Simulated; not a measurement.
## Settings compared: NaLuS$_{2}$

Input:

```yaml
crystal:
  lattice:
    - [3.683845, 0.0, 0.0]
    - [-1.841922, 3.190309, 0.0]
    - [-1.841922, 1.063436, 6.800822]
  atoms:
    - { symbol: Lu, position: [0.5, 0.5, 0.5] }
    - { symbol: Na, position: [0.0, 0.0, 0.0] }
    - { symbol: S, position: [0.23369, 0.76631, 0.70107] }
    - { symbol: S, position: [0.76631, 0.23369, 0.29893] }
  symmetry: { tolerance: 0.0003 }
kpoints:
  mp_grid: { grid: [6, 6, 6], shift: [0, 0, 0] }
magnetization:
  spin_polarized: false
scf:
  occupations: { method: gaussian, width: 0.0378 }
hamiltonian:
  pseudopotentials: { kind: paw }
  xc: pbe
basis:
  ecutwfc: 420
output:
  forces: true
  stress: true
  eigenvalues: true
```

The command:

```bash
dft run input.yaml --threads 1 --pin off --max-ram 2560MiB --backend cpu --events-out ev --progress --plain --runs-dir out
```

Origin of the cell: a known structure type with other elements, at an estimated volume, so it need not be a known compound.

Output of this run (shortened):

```
Warning: crystal.lattice misses the space group found at crystal.symmetry.tolerance 3.0e-4 in a digit that the deck types, which is why this is a warning: making the lattice exact moves one o […]
Pseudopotentials: kind: paw
Pseudopotential: Lu, paw, valence charge 25, recommended cutoff 420 eV (normal), Lu.paw
Pseudopotential: Na, paw, valence charge 9, recommended cutoff 420 eV (normal), Na.paw
Pseudopotential: S, paw, valence charge 6, recommended cutoff 420 eV (normal), S.paw
Functional definition: PBE
  exchange = pbe_x(kappa = kappa, mu = beta*pi^2/3)
  correlation = pbe_c(beta = beta)
Crystal: 4 atoms, lattice volume = 79.927 Å³
Basis set: ecut = 420 eV, 1559 PW (Γ), exchange–correlation on 50×50×96 points (8 copies of the dense FFT grid, shifted against one another)
Bands: 28, of which v1, the nominal top of the filled ones, is band 23 counted from 1 (22 counted from 0)
Symmetry: 12 space group operations
[… 8 lines left out …]
Initial density: superposition of atomic densities (neutral atoms: chi_scale 0, normalization atom), corrected by the library's trained network
Functional: x = pbe(κ = 0.804, μ = 0.219515), c = pbe(β = 0.066725)
SCF iter   1: F=—  HF=-18029.599293 eV  Δρ=6.48e-4  dr2=3.62e-4
SCF iter   2: F=—  HF=-18029.596794 eV  Δρ=4.66e-4  dr2=1.09e-4  defer=20
SCF iter   3: F=—  HF=-18029.596813 eV  Δρ=3.15e-4  dr2=4.37e-5
SCF iter   4: F=—  HF=-18029.596811 eV  Δρ=6.86e-5  dr2=3.53e-6
SCF iter   5: F=—  HF=-18029.596813 eV  Δρ=3.40e-5  dr2=9.65e-7
SCF iter   6: F=-18029.596814 eV  HF=-18029.596814 eV  Δρ=1.33e-5  dr2=9.75e-8
SCF 1 converged in 6 iterations: F = -18029.596814 eV  dr2 = 9.75e-8
SCF converged after 6 iterations
Free energy (F): -18029.596814 eV
Harris-Foulkes:  -18029.596814 eV  (|F-HF|=3.99e-8)
Internal energy: -18029.596814 eV  (E = F + TS)
E sigma→0 (E₀):  -18029.596814 eV
Fermi energy:    9.511476 eV
--- Per-component energies (eV) ---
  E_band       = -234.074849
  E_kinetic    = 767.898333
  E_local      = -9897.085840  (includes V_loc(G=0)·N_el)
  E_nonlocal   = 747.484542
  E_hartree    = 4169.479391
  E_xc         = -458.509349
  E_vxc        = -492.686697  (∫ρ·V_xc dr)
  E_paw        = -8838.629956  (= ΣΔE_a)
  E_vpaw       = 301.362744  (= ΣTr[D̂ρ^β])
  E_aug_tail   = 0.000001  (compensation charges beyond the density's cutoff)
  E_ewald      = -4520.233936
  E_smearing   = -0.000000  (= −TS)
  Σ components = -18029.596814   (vs F -18029.596814, Δ=0.00e0)
--- Forces (eV/Å), atoms counted from 1 ---
  atom   1  Lu     0.000000     0.000000     0.000000
  atom   2  Na    -0.000000     0.000000     0.000000
  atom   3  S      0.000000    -0.000000     2.288997
  atom   4  S     -0.000000     0.000000    -2.288997
  max |Σ_I F_I| component: 4.63e-18 eV/Å
--- Stress (GPa, compression-positive) ---
       15.205366       0.000000      -0.000000
        0.000000      15.205366       0.000000
       -0.000000       0.000000       9.313522
  P = ⅓ Tr σ = 13.2414 GPa (132.414 kbar)
```

The same input was run again with these changes:

1. `hamiltonian.xc` pbe → rpbe
2. `accuracy` default → medium; `basis.ecutrho_ratio` default → 8; `kpoints.mp_grid.grid` [6, 6, 6] → [3, 3, 3]
3. `scf.n_extra_bands` default → 8
4. `accuracy` default → medium; `basis.xc_grid` default → 3

```
 run        end  SCF iterations  P (GPa)  max force component (eV/Å)  moment (μB)  ΔE(σ→0) (meV/atom)
base  converged               6    13.24                       2.289            –                   0
   1  converged               7    15.74                       2.431            –                   –
   2  converged               7    13.80                       2.242            –               32.60
   3  converged               6    13.24                       2.289            –                0.00
   4  converged               6    13.24                       2.289            –                0.00
```

Energies are compared only where functional, datasets, charge and starting cell are the same.

Not properties of the system: run 2 (too coarse or loose: `kpoints.mp_grid.grid` = [3, 3, 3]).

Caveats of the base run: no spin-orbit coupling, though heavy elements are present.

Run 1: forces of this functional can be a tenth off on datasets made under PBE.

The base run took 6.6 s on 1 thread of Intel(R) Xeon(R) Platinum 8259CL CPU @ 2.50GHz (Skylake/Cascade Lake) (shared host), peak memory 0.41 GiB, from the program's own first density.
